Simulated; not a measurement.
## Al started on a N site in wurtzite AlN, 96 atoms, charge +3

All numbers come from an electronic-structure code (PAW, plane waves, no spin–orbit coupling) at the single k point (¼, ¼, ¼) without its symmetry partners. The atoms were relaxed with PBEsol in a fixed cell; other functionals are single points on those atoms unless said otherwise. The valence top and gap of the host come from its small cell on a dense mesh, with the band extrema sought between the mesh points, lined up by the mean potential, PBEsol gap 4.09 eV, HSE06 gap 5.54 eV. The charge correction uses an assumed dielectric constant of 8.5.

Relaxed structure:

```
CELL_PARAMETERS angstrom
9.34145 0.00000 0.00000
0.00000 10.78657 0.00000
0.00000 0.00000 9.96706
ATOMIC_POSITIONS crystal
Al 0.16495 0.08264 0.24850
Al 0.16494 0.08270 0.74847
Al 0.99970 0.33183 0.24872
Al 0.99945 0.33215 0.74942
Al 0.49788 0.08318 0.24943
Al 0.49833 0.08492 0.74950
Al 0.33005 0.33042 0.24717
Al 0.32742 0.33053 0.74799
Al 0.16688 0.58189 0.24906
Al 0.16371 0.58148 0.74539
Al 0.00024 0.83465 0.25035
Al 0.99950 0.83327 0.74955
Al 0.83351 0.08374 0.24882
Al 0.83364 0.08443 0.74967
Al 0.66501 0.32900 0.24646
Al 0.66893 0.33079 0.74834
Al 0.48283 0.57591 0.15556
Al 0.49905 0.58292 0.75444
Al 0.33177 0.83371 0.24909
Al 0.33291 0.83684 0.74775
Al 0.83977 0.58054 0.24136
Al 0.83822 0.57996 0.75877
Al 0.66523 0.83664 0.25231
Al 0.66556 0.84424 0.76402
Al 0.60047 0.57832 0.37658
Al 0.00107 0.16968 0.49895
Al 0.99943 0.16635 0.99872
Al 0.32973 0.16271 0.49844
Al 0.32999 0.16395 0.99887
Al 0.16500 0.41624 0.49857
Al 0.16414 0.41565 0.99800
Al 0.00222 0.66776 0.49717
Al 0.00050 0.66735 0.00126
Al 0.66635 0.16423 0.49899
Al 0.66681 0.16302 0.99922
Al 0.49234 0.39808 0.50682
Al 0.49866 0.39967 0.98732
Al 0.33465 0.66995 0.50344
Al 0.31682 0.67483 0.98763
Al 0.16653 0.91647 0.49897
Al 0.16394 0.91842 0.99920
Al 0.83156 0.41506 0.50228
Al 0.83333 0.41244 0.00089
Al 0.69876 0.70554 0.54171
Al 0.67208 0.67008 0.99165
Al 0.50016 0.92002 0.50089
Al 0.49643 0.91941 0.00344
Al 0.84049 0.92706 0.49977
Al 0.83591 0.91848 0.00343
N 0.99924 0.16649 0.18934
N 0.99925 0.16698 0.68927
N 0.33142 0.16501 0.18930
N 0.33180 0.16572 0.68846
N 0.16566 0.41701 0.18906
N 0.16472 0.41629 0.68802
N 0.00045 0.66716 0.19259
N 0.99619 0.66574 0.68694
N 0.66568 0.16423 0.18986
N 0.66603 0.16613 0.68890
N 0.49771 0.40775 0.17920
N 0.49869 0.41718 0.69454
N 0.32410 0.66968 0.18081
N 0.33516 0.66584 0.69344
N 0.16574 0.91609 0.19008
N 0.16536 0.91569 0.68884
N 0.83119 0.41487 0.19168
N 0.83254 0.41796 0.69121
N 0.65640 0.65903 0.20196
N 0.66969 0.67139 0.71835
N 0.49838 0.91552 0.19298
N 0.50084 0.91741 0.69159
N 0.83295 0.91518 0.19288
N 0.83223 0.91612 0.69085
N 0.16413 0.08183 0.43921
N 0.16423 0.08268 0.93882
N 0.99778 0.33712 0.43934
N 0.99870 0.33280 0.93974
N 0.49858 0.08468 0.43997
N 0.49861 0.08365 0.94023
N 0.32795 0.32961 0.43849
N 0.32756 0.32994 0.93646
N 0.17050 0.58421 0.44033
N 0.16109 0.58193 0.93518
N 0.99936 0.83285 0.44089
N 0.99874 0.83187 0.94056
N 0.83530 0.08908 0.43894
N 0.83336 0.08217 0.94006
N 0.66458 0.33394 0.43961
N 0.66966 0.32943 0.93727
N 0.49601 0.58148 0.95672
N 0.33576 0.83233 0.44036
N 0.33175 0.83776 0.93728
N 0.81298 0.58631 0.43941
N 0.83450 0.58106 0.94864
N 0.67279 0.84630 0.44260
N 0.66569 0.83678 0.95121
```

Chemical potentials μ are those of reference phases of the elements at zero temperature by the same functional (the usual solids, diamond for C, grey Sn, and the molecules H2, N2, O2, F2, Cl2, Br2 and S8).

| functional | E(defect) − E(host) − Σ nμ + q·E_VBM (eV) | monopole (eV) | alignment (eV) | formation energy at E_F = VBM (eV) | moment (μB) | wall time, shared host |
| --- | --- | --- | --- | --- | --- | --- |
| PBEsol | 3.04 | 2.15 | -0.41 | 4.78 | 1.0 | 14 s on NVIDIA GB200 (relaxation) |

Task: Estimate the formation energy and moment that HSE06 gives on these atoms.

Result: 2.81 eV at E_F = VBM (1.02 eV before the monopole term 2.15 eV and the alignment -0.36 eV), moment 1.0 μB.

HSE06 one-electron levels near the gap (the ten most localised at most), from the host's valence top, not corrected for the charge's images:

| level (eV) | spin | filling | atoms sharing it | element of the atom with most weight |
| --- | --- | --- | --- | --- |
| -0.02 | up | 1.00 | 27.2 | Al |
| 0.06 | down | 1.00 | 36.4 | spread |
| 0.08 | up | 1.00 | 42.0 | spread |
| 0.28 | down | 1.00 | 12.9 | Al |
| 2.81 | up | 1.00 | 8.1 | Al |
| 4.43 | down | 0.00 | 8.8 | Al |
| 4.70 | up | 0.00 | 9.6 | Al |
| 4.87 | down | 0.00 | 9.9 | Al |
| 4.93 | up | 0.00 | 11.4 | Al |
| 5.22 | down | 0.00 | 11.8 | Al |

All elements are taken at their own reference at once; growth conditions shift these energies, within the limits that competing phases set.

One k point and a cell of this size can leave errors of several tenths of an eV in such numbers.
